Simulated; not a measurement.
Runs of the program on CuO. The structure is tetragonal, space group P4_2/mmc (No. 131). The conventional cell has a = 3.422 Å, b = 3.422 Å, c = 4.260 Å, α = 90.00°, β = 90.00°, γ = 90.00°. Cu (site symmetry mmm) has 4 O at 2.02 Å as nearest neighbours. O (site symmetry -4m2) is surrounded by 4 Cu at 2.02 Å and 2 O at 2.13 Å. Measurements of this composition are mostly on another form, of space group No. 15.

| level | U | hubbard projectors | double counting | gap on the mesh (eV) | pressure (GPa) |
| --- | --- | --- | --- | --- | --- |
| PBE+U | Cu d U = 8 eV | ortho-atomic (the default) | fll (the default) | none | (c) |
| PBE+U | Cu d U = 6 eV | ortho-atomic (the default) | fll (the default) | none | 0.7 |
| PBE+U | Cu d U = 2 eV | ortho-atomic (the default) | fll (the default) | none | (b) |
| PBE | - | - | - | none | -2.8 |
| PBE+U | Cu d U = 4 eV | ortho-atomic (the default) | fll (the default) | none | -0.6 |
| PBE+U | Cu d U = 3 eV | ortho-atomic (the default) | fll (the default) | none | -1.2 |
| PBE+U | Cu d U = 5 eV | ortho-atomic (the default) | fll (the default) | none | 0.1 |
| PBE+U | Cu d U = 1 eV | ortho-atomic (the default) | fll (the default) | none | (a) |

Alike in all rows: task band structure; potentials or basis built-in PAW; no spin polarisation; cell as given; k mesh 8 × 8 × 6; cutoff (eV) 420; smearing fermi-dirac 0.05 eV.

Estimate the missing entries.

(a) -2.3; (b) -1.8; (c) 2.2.

Caveats: the run has no spin polarisation; U without spin polarisation on a metal has little footing (some runs); semilocal functionals often make such compounds metallic where correlation or magnetic order opens a gap, which also shifts bond lengths (some runs).

A gap of «none» marks a metal or a gap under the smearing width.

Wall times with 4 atoms in the input: PBE band structure, 8.3 s; PBE+U band structure (7 runs), 9.2 to 11 s each. They ran on 2 threads of Intel Xeon Platinum 8259CL (Skylake/Cascade Lake). Launch command: `dft run input.yaml --threads 2 --pin off --max-ram 5632MiB --backend cpu --events-out ev --progress --plain --runs-dir out`. Each time covers all that its run computed. The hosts were shared, and the program was a development build.
